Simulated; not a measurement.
A generator proposed this cell of LaSb.

```cif
data_structure
_symmetry_space_group_name_H-M 'P6/mmm'
_symmetry_Int_Tables_number 191
_cell_length_a 5.0145
_cell_length_b 5.0145
_cell_length_c 5.8447
_cell_angle_alpha 90.000
_cell_angle_beta 90.000
_cell_angle_gamma 120.000
_cell_volume 127.28
loop_
_atom_site_label
_atom_site_type_symbol
_atom_site_symmetry_multiplicity
_atom_site_Wyckoff_symbol
_atom_site_fract_x
_atom_site_fract_y
_atom_site_fract_z
_atom_site_occupancy
La1 La 2 c 0.33333 0.66667 0.00000 1
Sb1 Sb 1 a 0.00000 0.00000 0.00000 1
Sb2 Sb 1 b 0.00000 0.00000 0.50000 1
```

Level of theory: DFT PBE, scalar-relativistic, plane waves, PAW. Plane waves to 420 eV, a k mesh through Γ of 6×6×4 on the computed 4-atom cell and Gaussian smearing (0.10 eV); no spin polarisation.

Energies over the elements count from the elements' standard structures at the same level, with no fitted energy shifts.

Question: What does a single point on this coarse mesh give?

Answer: The pressure is 16.3 GPa (the mean over three directions, positive in compression), the largest force is 0.00 eV/Å (symmetry fixes the atoms), and the energy is +0.51 eV/atom against the elements. The shortest distance is 2.90 Å.

Question: How much does it gain on relaxing, and where does it end?

Answer: Relaxing gains about 0.47 eV/atom (the start's value is from the coarse mesh, so the gain is rough) in 10 ionic steps and ends at +0.05 eV/atom on the finer mesh. The symmetry stays P6/mmm (No. 191). The volume per atom grows by 27.0 %, from 31.8 to 40.4 Å³. The shortest distance goes from 2.90 Å (La–Sb and La–La) to 2.94 Å (Sb–Sb). The ratio c/a of the conventional cell changes by a factor of 0.90. Conventional cell: a = 5.633 Å, c = 5.880 Å. La is surrounded by 3 Sb at 3.25 Å and 3 La at 3.25 Å; Sb on its first site is surrounded by 2 Sb at 2.94 Å and 6 La at 3.25 Å; around Sb on its second site lie 2 Sb at 2.94 Å.

The last run used a 12×12×8 mesh (in the run's order of axes) for its 4-atom cell and Gaussian smearing of 0.10 eV. These runs have no spin–orbit coupling, which can matter for Sb. The cell is a metal run without spin; a magnetic state may lie lower. The relaxation can't lower the symmetry of the start. A structure relaxed within its symmetry needn't be a true minimum. Another cell of LaSb relaxed alike, in P4/mmm, lies 0.34 eV/atom lower, so this cell isn't the stable form at this level.

Wall times with 4 atoms in the input, where recorded: PBE single point, 4.5 s; PBE cell relaxation (3 runs), 29 s to 2.8 min each. They ran on one thread of Intel Xeon Platinum 8488C (Sapphire Rapids). Launch command: `dft run input.yaml --threads 1 --pin off --max-ram 2560MiB --backend cpu --events-out ev --progress --plain --runs-dir out`. Each time covers all that its run computed. The hosts were shared, and the program was a development build.
